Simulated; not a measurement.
# CdI2-type PtP₂

Method: PBE, scalar-relativistic; no spin polarisation; PAW, 420 eV, Γ-centred 12×12×8 mesh, 0.05 eV Gaussian smearing; PAW files: the program's generated set soft_2.

```xyz
3
Lattice="3.4010 0.0000 0.0000 -1.7005 2.9453 0.0000 0.0000 0.0000 4.5524" Properties=species:S:1:pos:R:3 pbc="T T T"
Pt    0.0000    0.0000    0.0000
P     0.0000    1.9635    1.5093
P     1.7005    0.9818    3.0431
```

The start was a prototype's sites filled with these elements. The Crystallography Open Database lists the compound in space group Pa-3, so this is a trial structure.

The run above is the reference. The same cell was run again with other input settings; several of them aren't fit for production, so the rows show the settings' effect and aren't properties of the material.

| keys changed | outcome | ΔE (meV/atom) | P (GPa) | gap on the mesh (eV) | cell moment (μB) | largest force component (eV/Å) | SCF iterations | rough core-seconds | new warnings |
| --- | --- | --- | --- | --- | --- | --- | --- | --- | --- |
| none (reference) | converged | 0.0 | 0.0 | metal | – | 0.001 | – | – | – |
| scf.occupations.method: "gaussian" → "fermi_dirac"; scf.occupations.width: 0.05 → 0.15 | converged | -1.2 | 0.2 | metal | – | 0.043 | 6 | 6 | – |
| hamiltonian.pseudopotentials: {"kind": "nc"}; scf.occupations.method: "gaussian" → "fermi_dirac"; scf.algorithm: "direct_min" | converged | – | 2.3 | metal | – | 0.334 | 8 | 24 | cutoff below recommended |
| scf.convergence.dr2_threshold: 1e-08 | converged | 0.0 | 0.0 | metal | – | 0.001 | 7 | 5 | stress scf threshold loose |
| scf.n_extra_bands: 2 | converged | 0.0 | 0.0 | metal | – | 0.001 | 6 | 6 | – |

These changes also left energy (to 0.1 meV/atom), pressure, gap, moment and forces as in the reference: scf.lower_state_search: "off"; crystal.symmetry: {"detect": false}.

ΔE is the energy with the smearing extrapolated to zero. It is left out where the change alters the Hamiltonian or the spin treatment. The varied runs start from atomic densities (corrected by the program's trained start where that serves), with the default search for lower states unless a row changes it.

Q: What happens with these changes: scf.occupations.width: 0.05 → null; scf.occupations.method: "gaussian" → "tetrahedron_uncorrected"; scf.lower_state_search: "light"?

A: outcome converged, ΔE (meV/atom) 25.7, P (GPa) -0.1, gap on the mesh (eV) metal, largest force component (eV/Å) 0.082, SCF iterations 6, rough core-seconds 5, new warnings band table not solved further.

Q: What happens with these changes: kpoints.mp_grid.grid: [12, 12, 8] → [8, 8, 5]; basis.ecutrho_ratio: 4 → 12; basis.xc_grid: 4?

A: outcome converged, ΔE (meV/atom) -4.6, P (GPa) 0.0, gap on the mesh (eV) metal, largest force component (eV/Å) 0.008, SCF iterations 6, rough core-seconds 2.6.

Other pseudopotential files need their own cutoff; where it is too low, pressure and moments show the cutoff and not the files.

Of the reference: These numbers lack spin–orbit coupling.

Hardware for the timed runs behind this: 2 threads of Arm Neoverse V2. The hosts were shared, and the program was a development build.
